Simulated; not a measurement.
## FeO: settings compared

The command:

```bash
dft run input.yaml --threads 1 --pin off --max-ram 2560MiB --backend cpu --events-out ev --progress --plain --runs-dir out
```

The input file (plane waves):

```yaml
crystal:
  lattice:
    - [0.0, 2.32581608, 2.32581608]
    - [2.32581608, 0.0, 2.32581608]
    - [2.32581608, 2.32581608, 0.0]
  atoms:
    - { symbol: Fe, position: [0.0, 0.0, 0.0], spin: 3.3 }
    - { symbol: O, position: [0.25, 0.25, 0.25], spin: 0.3 }
kpoints:
  mp_grid: { grid: [7, 7, 7], shift: [0, 0, 0] }
magnetization:
  spin_polarized: true
scf:
  occupations: { method: fermi_dirac }
hamiltonian:
  pseudopotentials: { kind: paw }
  xc: pbe
basis:
  ecutwfc: 420
output:
  forces: true
  stress: true
  eigenvalues: true
  write_density: true
  write_potential: true
  elf: true
  volumetric_format: npy
relax:
  max_steps: 40
  cell: {}
```

Origin of the cell: a known structure type with other elements, at an estimated volume, so it need not be a known compound.

The smearing width isn't typed, so it takes its default of 0.1 eV.

Output of this run (shortened):

```
Pseudopotentials: kind: paw
Pseudopotential: Fe, paw, valence charge 16, recommended cutoff 420 eV (normal), Fe.paw
Pseudopotential: O, paw, valence charge 6, recommended cutoff 420 eV (normal), O.paw
Functional definition: PBE
  exchange = pbe_x(kappa = kappa, mu = beta*pi^2/3)
  correlation = pbe_c(beta = beta)
Crystal: 2 atoms, lattice volume = 25.163 Å³
Basis set: ecut = 420 eV, 531 PW (Γ), exchange–correlation on 48×48×48 points (8 copies of the dense FFT grid, shifted against one another)
Bands: 17, of which v1, the nominal top of the filled ones, is band 11 counted from 1 (10 counted from 0)
Symmetry: 24 space group operations
Space group: F-43m (ITA 216), of the structure as read, at distance tolerance 2.9e-5 Å
Magnetic group: BNS 216.74 (UNI 1576), of the structure as read, at distance tolerance 2.9e-5 Å
[… 6 lines left out …]
Initial density: superposition of atomic densities (chi_scale 0.1, normalization cell, long waves kept (reshape's long-wave potential 0.00 eV rms))
Starting moments: Σ|m| = 3.6 μB on 2 of 2 sites
Functional: x = pbe(κ = 0.804, μ = 0.219515), c = pbe(β = 0.066725)
SCF iter   1: F=—  HF=-5046.418176 eV  Δρ=1.05e-1  dr2=5.73e0  dr2_m=2.32e-1  M=3.626 μB ∫|m|=3.627 μB
SCF iter   2: F=—  HF=-5046.027324 eV  Δρ=5.02e-2  dr2=1.10e0  dr2_m=1.44e-1  M=3.716 μB ∫|m|=3.718 μB
SCF iter   3: F=—  HF=-5046.496130 eV  Δρ=2.51e-2  dr2=9.25e-2  dr2_m=8.66e-2  M=3.853 μB ∫|m|=3.857 μB
SCF iter   4: F=—  HF=-5047.149515 eV  Δρ=2.50e-2  dr2=6.23e-2  dr2_m=5.46e-2  M=4.006 μB ∫|m|=4.020 μB
SCF iter   5: F=—  HF=-5047.215287 eV  Δρ=1.84e-2  dr2=7.52e-2  dr2_m=1.43e-2  M=4.004 μB ∫|m|=4.021 μB
[… 2 lines left out …]
SCF iter   8: F=—  HF=-5047.194910 eV  Δρ=9.56e-4  dr2=3.02e-4  dr2_m=3.70e-5  M=4.007 μB ∫|m|=4.031 μB
SCF iter   9: F=—  HF=-5047.194855 eV  Δρ=1.10e-4  dr2=3.93e-6  dr2_m=8.78e-7  M=4.007 μB ∫|m|=4.032 μB
SCF iter  10: F=—  HF=-5047.194925 eV  Δρ=2.97e-5  dr2=1.57e-7  dr2_m=7.22e-8  M=4.007 μB ∫|m|=4.032 μB
SCF iter  11: F=—  HF=-5047.194925 eV  Δρ=5.02e-6  dr2=7.21e-9  dr2_m=8.43e-10  M=4.007 μB ∫|m|=4.032 μB
SCF iter  12: F=-5047.194925 eV  HF=-5047.194925 eV  Δρ=3.71e-7  dr2=2.66e-11  dr2_m=1.35e-11  M=4.007 μB ∫|m|=4.032 μB
relax step   1: F+E_penalty+E_count = -5047.194925 eV  Δ(F+E_penalty+E_count) = +0.000e0 eV  max|allowed force component| = 2.891e-18 eV/Å  Δτ_max = 0.0000 Å  P = -4.276 GPa  Ω = 25.163 Å³  ( […]
relax step   2: F+E_penalty+E_count = -5047.204957 eV  Δ(F+E_penalty+E_count) = -1.003e-2 eV  max|allowed force component| = 2.833e-17 eV/Å  Δτ_max = 0.0000 Å  P = -1.874 GPa  Ω = 24.719 Å³ […]
relax step   3: F+E_penalty+E_count = -5047.207975 eV  Δ(F+E_penalty+E_count) = -3.018e-3 eV  max|allowed force component| = 2.255e-17 eV/Å  Δτ_max = 0.0000 Å  P = +0.092 GPa  Ω = 24.384 Å³ […]
relax step   4: F+E_penalty+E_count = -5047.207927 eV  Δ(F+E_penalty+E_count) = +4.797e-5 eV  max|allowed force component| = 2.833e-17 eV/Å  Δτ_max = 0.0000 Å  P = -0.003 GPa  Ω = 24.399 Å³ […]
relax step   5: F+E_penalty+E_count = -5047.205686 eV  Δ(F+E_penalty+E_count) = +2.241e-3 eV  max|allowed force component| = 2.082e-17 eV/Å  Δτ_max = 0.0000 Å  P = -0.129 GPa  Ω = 24.399 Å³  stress off target by 1.29e-1 GPa […]
relax step   6: F+E_penalty+E_count = -5047.205768 eV  Δ(F+E_penalty+E_count) = -8.160e-5 eV  max|allowed force component| = 2.486e-17 eV/Å  Δτ_max = 0.0000 Å  P = -0.001 GPa  Ω = 24.378 Å³ […]
relax step   7: F+E_penalty+E_count = -5047.205455 eV  Δ(F+E_penalty+E_count) = +3.132e-4 eV  max|allowed force component| = 2.371e-17 eV/Å  Δτ_max = 0.0000 Å  P = -0.001 GPa  Ω = 24.378 Å³  stress off target by 1.09e-3 GPa […]
SCF 7 converged in 8 iterations: F = -5047.205455 eV  dr2 = 2.26e-12
basis re-selected at this cell: Δ(F+E_penalty+E_count) = +3.132e-4 eV, ΔP = -0.000 GPa vs the last step (what re-selecting the basis moved, of the pressure what is left beyond the Pulay corre […]
SCF converged after 8 iterations
Magnetization: 4.0033 μB (13.0017 up, 8.9983 down)
Absolute magnetization: 4.0273 μB (∫|ρ↑−ρ↓|, with the PAW one-centre terms)
Spin contamination: 0.0218 ħ² per cell (⟨S²⟩ above its minimum at these occupations)
Per-site moments (μB) at R_I (Å): [(3.312250, 0.822137), (0.315073, 0.822137)]
Free energy (F): -5047.205455 eV
Harris-Foulkes:  -5047.205455 eV  (|F-HF|=9.09e-13)
Internal energy: -5047.146543 eV  (E = F + TS)
E sigma→0 (E₀):  -5047.175999 eV
Entropy (-TS):   -0.058912 eV (-29.456 meV/atom)
Fermi energy:    11.297048 eV
--- Per-component energies (eV) ---
  E_band       = -338.559700
  E_kinetic    = 514.358938
  E_local      = -3026.168565  (includes V_loc(G=0)·N_el)
  E_nonlocal   = 277.675344
  E_hartree    = 1237.775809
  E_xc         = -187.473800
  E_vxc        = -240.337225  (∫ρ·V_xc dr)
  E_paw        = -1528.301839  (= ΣΔE_a)
  E_vpaw       = -339.642894  (= ΣTr[D̂ρ^β])
  E_aug_tail   = 0.003108  (compensation charges beyond the density's cutoff)
  E_ewald      = -2335.015538
  E_smearing   = -0.058912  (= −TS)
  Σ components = -5047.205455   (vs F -5047.205455, Δ=0.00e0)
--- Forces (eV/Å), atoms counted from 1 ---
  atom   1  Fe     0.000000    -0.000000    -0.000000
  atom   2  O      0.000000    -0.000000    -0.000000
  max |Σ_I F_I| component: 9.60e-17 eV/Å
--- Stress (GPa, compression-positive) ---
       -0.001091      -0.000000      -0.000000
       -0.000000      -0.001091      -0.000000
       -0.000000       0.000000      -0.001091
  P = ⅓ Tr σ = -0.0011 GPa (-0.011 kbar)
--- Relaxed structure (5 steps of the walk, 5 accepted, 2 SCFs on fresh bases) ---
  F+E_penalty+E_count = -5047.205455 eV   max|allowed force component| = 2.371e-17 eV/Å   (the final SCF, on the basis selected at the relaxed cell)
  cell:  # Å, volume = 24.3780 Å³
    - [0.0, 2.301386, 2.301386]
    - [2.301386, 0.0, 2.301386]
    - [2.301386, 2.301386, 0.0]
  atoms:
    - { symbol: Fe, position: [0.0, 0.0, 0.0] }
    - { symbol: O, position: [0.25, 0.25, 0.25] }
```

The same input was run again with these changes:

1. `scf.lower_state_search` default → standard; `kpoints.mp_grid.grid` [7, 7, 7] → [10, 10, 10]
2. `hamiltonian.pseudopotentials` { kind: paw } → { kind: paw, source: jth }; `basis.xc_grid` default → 2
3. `scf.initial_density.chi_scale` default → 0.1; `scf.mixing.preconditioner` default → none
4. `crystal.symmetry` default → { detect: false }; `hamiltonian.dispersion` default → d3bj

```
 run        end  SCF iterations  volume (Å³/atom)  max force component (eV/Å)  moment (μB)  ΔE(σ→0) (meV/atom)
base  converged              54             12.19                       0.000         4.00                   0
   1  converged              63             12.19                       0.000         4.01                1.90
   2  converged              62             12.16                       0.000         4.00                   –
   3  converged              54             12.19                       0.000         4.00                0.00
   4  converged              56             11.90                       0.000         4.00                   –
```

Energies are compared only where functional, datasets, charge and starting cell are the same.

Caveats of the base run: one start, so the magnetic state may not be the lowest; the k mesh is coarse if the cell is a metal; the relaxation held the start's symmetry, so the end may be a saddle point.

Run 1: the end state was compared with a single point and may differ.
Run 2: the cutoff lies below the datasets' advice.
Run 4: the displaced walk ended near the symmetry of the start; the program displaced the start to leave a saddle point.

The base run took 32 s on 1 thread of Intel(R) Xeon(R) Platinum 8488C (Sapphire Rapids), with other jobs on the host, peak memory 0.37 GiB, from the program's own first density.
